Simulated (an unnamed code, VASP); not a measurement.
# Co (twin(10-12) boundary in hcp Co) in two plane-wave programs, part 3 of 3

One calculation is typed for both programs; each brings its own data sets. How far apart do they land? Of the first pair: The structure shown is the start of the unnamed-code relaxation below; VASP solves that cell, so the two are compared at the walk's first step.

VASP 6.6.1 and the unnamed code.

So far. Step 4 (Side by side): The forces differ by 9.4 meV/Å r.m.s., which is 3.5 % of the r.m.s. force of 0.271 eV/Å (both taken over all components). Moments aren't recorded for both runs of this pair, so they may hold unlike magnetic states. Step 5 (unnamed code: relaxation, PBE): This is the run of step 2 again, met here at its other cell.

### 6. VASP: single point, PBE, relaxed atoms in a fixed cell, pair 2

Level of this step: PBE, spin-polarised from a ferromagnetic start; plane waves and PAW (Co) (VASP).

The same cell, functional, mesh and smearing now go to VASP, with its own data sets.

The input, INCAR:

```
SYSTEM = Co
PREC = Accurate
ENCUT = 520
EDIFF = 1E-06
NELM = 200
ISMEAR = -1
SIGMA = 0.1
LREAL = .FALSE.
ALGO = Normal
GGA = PE
NBANDS = 167
ISPIN = 2
MAGMOM = 1.88 1.83 1.78 1.72 1.66 1.7 1.68 1.64 1.68 1.77 1.69 1.66 1.7 1.77 1.68 1.64 1.68 1.68 1.67 1.67 1.67 1.69 1.66 1.72 1.76 1.79 1.82
LASPH = .TRUE.
LMAXMIX = 4
LORBIT = 11
LWAVE = .FALSE.
LCHARG = .FALSE.
ISIF = 2
GGA_COMPAT = .FALSE.
KPAR = 4
```

The input, POSCAR:

```
Co
1.0
    5.9626723849      0.0000000000      0.0000000000
    0.0000000000      2.5054000000      0.0000000000
    0.0000000000      0.0000000000     31.0405846678
Co
27
Direct
    0.0741388065      0.4166666667      0.1610794401
    0.3975869657      0.9166666667      0.1930385428
    0.8093110452      0.9166666667      0.2090180942
    0.1327592044      0.4166666667      0.2409771969
    0.5444832839      0.4166666667      0.2569567483
    0.8679314431      0.9166666667      0.2889158510
    0.2792045593      0.9166666667      0.3044750338
    0.5947218587      0.4166666667      0.3346888609
    0.0209753635      0.4166666667      0.3516149861
    0.3383876816      0.9166666667      0.3864605202
    0.7461120064      0.9166666667      0.3942219170
    0.0659769431      0.4166666667      0.4304364620
    0.7458081161      0.9166666667      0.4668327530
    0.3385998375      0.9166666667      0.4743269528
    0.0207322788      0.4166666667      0.5094319637
    0.5939657567      0.4166666667      0.5263832669
    0.2792704969      0.9166666667      0.5562567479
    0.8655938977      0.9166666667      0.5719098290
    0.5443735576      0.4166666667      0.6045856752
    0.1336060854      0.4166666667      0.6192511479
    0.8134454379      0.9166666667      0.6508053493
    0.3985725231      0.9166666667      0.6675735432
    0.0785791560      0.4166666667      0.6979379520
    0.6651271370      0.4166666667      0.7136807092
    0.3405733619      0.9166666667      0.7472254016
    0.9388139994      0.9166666667      0.7600244589
    0.6211370180      0.4166666667      0.7879862964
```

The input, KPOINTS:

```
Automatic mesh
0
Gamma
4 9 1
0 0 0
```

PAW data sets: Co (PBE family, release 64).

Launch:

```console
$ mpirun -np 4 vasp_std
```

The program printed:

```text
[banner, memory and clock lines left out]
running    4 mpi-ranks, on    1 nodes
[...]
[... a notice as in an earlier step ...]

 LDA part: xc-table for (Slater+PW92), standard interpolation
 POSCAR, INCAR and KPOINTS ok, starting setup
[...]
entering main loop
       N       E                     dE             d eps       ncg     rms          rms(c)
DAV:   1     0.206911261273E+04    0.20691E+04   -0.10445E+05 10028   0.179E+03
DAV:   2     0.172863413414E+02   -0.20518E+04   -0.19453E+04 10020   0.381E+02
DAV:   3    -0.202841982959E+03   -0.22013E+03   -0.18039E+03 10125   0.167E+02
DAV:   4    -0.212454104160E+03   -0.96121E+01   -0.92537E+01 10597   0.380E+01
[...]
DAV:  93    -0.184382088484E+03   -0.11527E-04   -0.13040E-06  6733   0.516E-03    0.248E-03
DAV:  94    -0.184382089786E+03   -0.13021E-05   -0.33383E-07  6049   0.321E-03    0.165E-03
DAV:  95    -0.184382089727E+03    0.59677E-07   -0.13910E-07  5868   0.228E-03
   1 F= -.18438209E+03 E0= -.18390599E+03  d E =-.952196E+00  mag=    44.2574
```

From OUTCAR (step 6):

```text
  Total      -11.4033071    -10.9211733     -3.9044106      0.0000000      0.0000000     -0.3605607
  in kB      -39.3997521    -37.7339238    -13.4901928      0.0000000      0.0000000     -1.2457792
  external PRESSURE =     -30.2079562 kB  Pullay stress =       0.0000000 kB

 POSITION                                       TOTAL-FORCE (eV/Angst)
 -----------------------------------------------------------------------------------
      0.44207      1.04392      5.00000         0.160081      0.000000      0.998295
      2.37068      2.29662      5.99203        -0.118749      0.000000      0.177247
      4.82566      2.29662      6.48804         0.081971      0.000000     -0.265138
      0.79160      1.04392      7.48007        -0.025808      0.000000     -0.385155
      3.24658      1.04392      7.97609         0.009269      0.000000     -0.306410
      5.17519      2.29662      8.96812        -0.103797      0.000000     -0.152658
      1.66481      2.29662      9.45108        -0.001102      0.000000      0.002897
      3.54613      1.04392     10.38894        -0.000180      0.000000     -0.001956
      0.12507      1.04392     10.91433        -0.003579      0.000000      0.000459
      2.01769      2.29662     11.99596        -0.006075      0.000000     -0.006751
      4.44882      2.29662     12.23688        -0.002980      0.000000     -0.015826
      0.39340      1.04392     13.36100         0.007050      0.000000     -0.000814
      4.44701      2.29662     14.49076         0.000934      0.000000      0.014056
      2.01896      2.29662     14.72339        -0.004713      0.000000      0.002579
[...]
-----------------------------------------------------------------------------------
    total drift:                                0.000739      0.000854      0.000286

  FREE ENERGIE OF THE ION-ELECTRON SYSTEM (eV)
  ---------------------------------------------------
  free  energy   TOTEN  =      -184.3820897266 eV

  energy  without entropy=     -183.4298934852  energy(sigma->0) =     -183.90599161

 magnetization (x)
# of ion       s       p       d       tot
------------------------------------------
    1       -0.002  -0.021   1.863   1.839
    2       -0.008  -0.038   1.826   1.781
    3       -0.012  -0.046   1.787   1.729
    4       -0.015  -0.053   1.727   1.658
    5       -0.014  -0.050   1.667   1.602
    6       -0.014  -0.052   1.705   1.638
    7       -0.014  -0.053   1.688   1.620
    8       -0.015  -0.053   1.642   1.575
    9       -0.015  -0.053   1.685   1.617
   10       -0.011  -0.043   1.767   1.712
   11       -0.013  -0.043   1.701   1.645
   12       -0.014  -0.053   1.661   1.593
   13       -0.014  -0.042   1.706   1.650
[...]
--------------------------------------------------
tot         -0.348  -1.288  46.380  44.744

[... 2 parts as in an earlier step ...]

[... 1 further part left out ...]
[key lines of the parts left out:]
E-fermi :   4.9308
```

### 7. Comparison

What differs besides the data sets and the points named for the pairs above, as far as they apply: the data sets hold 459 valence electrons in the unnamed code (on its PAW soft_1 files) and 243 in VASP; site moments are counted in spheres of each program's own size. Total energies have different zeros and are not compared.

The two programs side by side:

```csv
quantity,unnamed code,VASP,difference
total moment (μB),44.49,44.26,+0.23
moment on Co1 (μB),1.88,1.84,+0.04
moment on Co27 (μB),1.82,1.79,+0.03
moment on Co2 (μB),1.83,1.78,+0.05
moment on Co26 (μB),1.79,1.74,+0.05
moment on Co3 (μB),1.78,1.73,+0.06
moment on Co14 (μB),1.77,1.71,+0.05
moment on Co10 (μB),1.77,1.71,+0.05
moment on Co25 (μB),1.76,1.71,+0.05
```

Forces on 8 of the 27 atoms, those with the largest forces and the largest differences (eV/Å; atoms numbered as in POSCAR):

```csv
atom,"unnamed code x, y, z","VASP x, y, z"
Co1,"0.161, 0.000, 0.988","0.160, 0.000, 0.998"
Co2,"-0.111, 0.000, 0.158","-0.119, 0.000, 0.177"
Co3,"0.070, 0.000, -0.295","0.082, 0.000, -0.265"
Co4,"-0.027, 0.000, -0.380","-0.026, 0.000, -0.385"
Co5,"0.007, 0.000, -0.314","0.009, 0.000, -0.306"
Co6,"-0.104, 0.000, -0.154","-0.104, 0.000, -0.153"
Co25,"0.000, 0.000, 0.002","0.013, 0.000, -0.020"
Co27,"0.000, 0.000, 0.004","0.002, 0.000, -0.024"
```

The forces differ by 7.2 meV/Å r.m.s., which is 5.4 % of the r.m.s. force of 0.133 eV/Å (both taken over all components).

### 8. Summary of results

```
r.m.s. force difference (single point, PBE, start cell, pair 1)                    : 3.5 % of the r.m.s. force
r.m.s. force difference (single point, PBE, relaxed atoms in a fixed cell, pair 2) : 7.2 meV/Å
```

In words: The r.m.s. force difference is 3.5 % of the r.m.s. force (single point, PBE, start cell, pair 1), beyond the 3 % picked in this series as the mark of a large difference. The data sets hold unlike numbers of valence electrons (459 in the unnamed code and 243 in VASP), so part of the differences may come from the potentials. How closely two codes agree says nothing of how well the functional describes the real material.

[Lines on the potential files, build, host, timing and source positions are cut from VASP's logs without a mark.]

[Logs are printed without paths, hosts, clocks, repeated set-up lines and the standing remarks that a program may print on its own settings, such as how far it seeks lower states.]

[Hosts, paths, dates, database ids (printed as entryN), source tags and the programs' standing remarks are cut or masked in the printed files.]

[VASP runs that did not converge can be left out without a line of their own.]
